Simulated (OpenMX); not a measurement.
Runs of OpenMX 3.8.5 on SnGe. Symmetry: Fm-3m, No. 225, cubic system. The conventional cell has a = 5.802 Å, b = 5.802 Å, c = 5.802 Å, α = 90.00°, β = 90.00°, γ = 90.00°. Around Sn (site symmetry m-3m) lie 6 Ge at 2.90 Å. Ge (site symmetry m-3m) is surrounded by 6 Sn at 2.90 Å. The cell was built by a generator and needn't be a form met in nature.

| level | potentials or basis | spin | k mesh | SCF threshold | mesh quality | pressure (GPa) | moment (μB) |
| --- | --- | --- | --- | --- | --- | --- | --- |
| LDA | OpenMX 2013 LDA set, Sn7.0-s3p2d2, Ge7.0-s3p2d2, grid cutoff 500 Ry | off | 7 × 7 × 7 | 1e-08 Ha | not flagged | -3.1 | - |
| PBE | OpenMX 2013 PBE set, Sn7.0-s3p2d2, Ge7.0-s3p2d2, grid cutoff 500 Ry | off | 7 × 7 × 7 | 1e-08 Ha | not flagged | (a) | - |
| PBE | OpenMX 2013 PBE set, Sn7.0-s3p2d2, Ge7.0-s3p2d2, grid cutoff 500 Ry | non-collinear, zero start, SOC | 5 × 5 × 5 | 1e-07 Ha | coarse | - | 0.00 |
| PBE | OpenMX 2013 PBE set, Sn7.0-s3p2d2, Ge7.0-s3p2d2, grid cutoff 500 Ry | non-collinear, zero start | 5 × 5 × 5 | 1e-07 Ha | coarse | - | 0.00 |

Alike in all rows: task band structure; cell as given; smearing fermi-dirac 0.05 eV.

Q: Estimate the missing entries.

A: (a) 1.4.

Caveats: some runs use coarse meshes; the basis of atomic orbitals isn't converged, which shifts pressures, moduli and gaps; total energies with and without spin-orbit coupling shouldn't be compared in this program (some runs).

Wall times with 2 atoms in the input: LDA band structure, 2.8 min; PBE band structure (2 runs), 2.9 to 5 min each; PBE band structure with spin-orbit coupling, 5.5 min. They ran on one thread of Intel Xeon Platinum 8259CL (Skylake/Cascade Lake) or Intel Xeon Platinum 8488C (Sapphire Rapids). Launch command: `openmx SnGe.dat -nt 1 > SnGe.std`. Each time covers all that its run computed. The hosts were shared, so the times are rough.
